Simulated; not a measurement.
The calculation used DFT PBE, scalar-relativistic, plane waves, PAW. Settings: cutoff 420 eV, Γ-centred meshes spaced at most about 0.3 Å⁻¹, and about 0.25 Å⁻¹ or finer for metals (2π included), Gaussian smearing. No spin polarisation.

All energies are static (0 K, no zero-point motion).

Two relaxed structures of SnBi3O:

A.

```xyz
5
Lattice="5.0549 0.0000 0.0000 0.0000 5.0549 0.0000 0.0000 0.0000 5.0549" Properties=species:S:1:pos:R:3 pbc="T T T"
Sn    0.0000    0.0000    0.0000
Bi    2.5274    2.5274    0.0000
Bi    0.0000    2.5274    2.5274
Bi    2.5274    0.0000    2.5274
O     2.5274    2.5274    2.5274
```

B.

```xyz
5
Lattice="5.7821 0.0000 0.0000 0.0000 5.7821 0.0000 0.0000 0.0000 5.7821" Properties=species:S:1:pos:R:3 pbc="T T T"
Sn    2.8911    2.8911    2.8911
Bi    2.8911    2.8911    0.0000
Bi    2.8911    0.0000    2.8911
Bi    0.0000    2.8911    2.8911
O     0.0000    0.0000    0.0000
```

Problem. Which placement of the atoms is lower in energy, and by how much?

Solution. A is lower, by 1.30 eV/atom. The two share one framework of sites and differ in which element sits where. A has the antiperovskite type, space group Pm-3m (No. 221), 25.8 Å³/atom and no gap on its mesh; B has the antiperovskite type, space group Pm-3m (No. 221), 38.7 Å³/atom and no gap. Counting Bi or Sn atoms around O (for each partner element, those within 1.25 times its shortest distance or 1.15 times the sum of covalent radii, where it is the nearest in units of that sum or under 1.3; the shortest distance is added where it is long for a bond), A has O 6 from 2.5 Å and B has O 12 from 4.1 Å. The denser one is the lower, and pressure would at first widen the difference. In A, around Sn lie 12 Bi at 3.57 Å; Bi is surrounded by 2 O at 2.53 Å, 4 Sn at 3.57 Å and 8 Bi at 3.57 Å; around O lie 6 Bi at 2.53 Å. In B, Sn has 6 Bi at 2.89 Å; Bi has 2 Sn at 2.89 Å, 4 O at 4.09 Å and 8 Bi at 4.09 Å; O has 12 Bi at 4.09 Å (long contacts). Both come from invented guesses.

Spin–orbit coupling, which can matter for Bi, is left out.
